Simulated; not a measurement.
input.yaml

```yaml
crystal:
  lattice:
    - [0.0, 2.0136773503, 2.0136773503]
    - [2.0136773503, 0.0, 2.0136773503]
    - [2.0136773503, 2.0136773503, 0.0]
  atoms:
    - { symbol: Re, position: [0.0, 0.0, 0.0] }
hamiltonian:
  xc: revpbe
  pseudopotentials:
    kind: paw
    paw:
      Re: "pseudopotentials/Re.paw"
basis:
  ecutwfc: 420
  fft_grid_basis: typed
kpoints:
  mp_grid: { grid: [16, 16, 16], shift: [0, 0, 0] }
magnetization:
  spin_polarized: false
scf:
  occupations: { method: fermi_dirac, width: 0.1 }
  lower_state_search: "off"
output:
  stress: true
```

and its output:

```
Engine: dft, x86_64-unknown-linux-gnu
Pseudopotentials: kind: paw
Pseudopotential: Re, paw, valence charge 15, recommended cutoff 420 eV (normal) 
Functional definition: revPBE
  parameter kappa = 1.245
  parameter beta = 0.06672455060314922
  exchange = pbe_x(kappa = kappa, mu = beta*pi^2/3)
  correlation = pbe_c(beta = beta)
Crystal: 1 atoms, lattice volume = 16.331 Å³
Basis set: ecut = 420 eV, 331 PW (Γ)
Bands: 12, of which v1, the nominal top of the filled ones, is band 8 counted from 1 (7 counted from 0)
Symmetry: 48 space group operations
Space group: Fm-3m (ITA 225), of the structure as read, at distance tolerance 2.5e-5 Å
k-points: 145 of 4096
Non-local potential: Re, projectors of the file, l = 0: 3, l = 1: 2, l = 2: 2, l = 3: 1
PAW form: soft (Blöchl's): semilocal exchange-correlation on the pseudo side does not see the compensation charge
PAW frozen core: Re, regenerated for the run's functional, and the local potential with it (the file was generated under x = pbe(κ = 0.804, μ = 0.2195149727645171), c = pbe(β = 0.06672455060314922))
PAW one-centre angular grid: Re, 590 points (default); XC on 64 Gauss nodes
Initial density: superposition of atomic densities (neutral atoms: chi_scale 0, normalization atom), corrected by the library's trained network
Initial wavefunctions: pseudopotential atomic-orbital guess
Functional: x = revpbe(κ = 1.245, μ = 0.2195149727645171), c = pbe(β = 0.06672455060314922)
SCF iter   1: F=—  HF=-10877.143351 eV  |F-HF|=—  |Δ(HF+E_count)|=         —  Δρ=6.33e-3  dr2=1.85e-3  ethr=1.77e-3  ⟨swp⟩=5.0  Hψ=8986  notcnv=0
SCF iter   2: F=—  HF=-10877.144141 eV  |F-HF|=—  |Δ(HF+E_count)|=   7.90e-4  Δρ=3.11e-3  dr2=3.62e-4  ethr=1.23e-5  ⟨swp⟩=1.8  Hψ=3195  notcnv=0
SCF iter   3: F=—  HF=-10877.144466 eV  |F-HF|=—  |Δ(HF+E_count)|=   3.25e-4  Δρ=5.55e-4  dr2=1.70e-5  ethr=2.42e-6  ⟨swp⟩=1.8  Hψ=2154  notcnv=0
SCF iter   4: F=—  HF=-10877.144470 eV  |F-HF|=—  |Δ(HF+E_count)|=   4.30e-6  Δρ=5.16e-5  dr2=1.26e-7  ethr=1.13e-7  ⟨swp⟩=2.6  Hψ=2599  notcnv=0
iter 5 did not close the SCF: its close was put off for the readings that it lacked (scf_convergence_deferred on its scf_iter line)
SCF iter   5: F=-10877.144470 eV  HF=-10877.144470 eV  |F-HF|=2.65e-8  |Δ(HF+E_count)|=   1.96e-9  Δρ=2.53e-5  dr2=4.11e-8  ethr=8.43e-10  ⟨swp⟩=2.0  Hψ=2817  notcnv=0
SCF iter   6: F=-10877.144470 eV  HF=-10877.144470 eV  |F-HF|=2.40e-9  |Δ(HF+E_count)|=   1.56e-8  Δρ=7.59e-6  dr2=3.68e-9  ethr=2.74e-10  ⟨swp⟩=2.0  Hψ=5623  notcnv=0
SCF 1 converged in 6 iterations: F = -10877.144470 eV  dr2 = 3.68e-9
SCF converged after 6 iterations
Free energy (F): -10877.144470 eV
Harris-Foulkes:  -10877.144470 eV  (|F-HF|=2.40e-9)
Internal energy: -10877.115580 eV  (E = F + TS)
E sigma→0 (E₀):  -10877.130025 eV
Entropy (-TS):   -0.028890 eV (-28.890 meV/atom)
Fermi energy:    21.531435 eV
--- Per-component energies (eV) ---
  E_band       = -110.315349
  E_kinetic    = 535.482153
  E_local      = -843.105373  (includes V_loc(G=0)·N_el)
  E_nonlocal   = 48.306267
  E_hartree    = 296.396949
  E_xc         = -402.349482
  E_vxc        = -301.315492  (∫ρ·V_xc dr)
  E_paw        = -8667.621275  (= ΣΔE_a)
  E_vpaw       = -142.475386  (= ΣTr[D̂ρ^β])
  E_aug_tail   = -0.000060  (compensation charges beyond the density's cutoff)
  E_ewald      = -1844.211462
  E_core_change = -0.013298  (= ΣΔE_core)
  E_smearing   = -0.028890  (= −TS)
  E_closure    = 0.000000  (closes the sum)
  Σ components = -10877.144470   (vs F -10877.144470, Δ=0.00e0)
--- Stress (GPa, compression-positive) ---
      -23.012673       0.000000      -0.000000
        0.000000     -23.012673      -0.000000
        0.000000      -0.000000     -23.012673
  P = ⅓ Tr σ = -23.0127 GPa (-230.127 kbar)
```

Cost: the revPBE equation of state behind this needed 1.4 s of wall time on 2 threads (processor not recorded). The program was a development build.
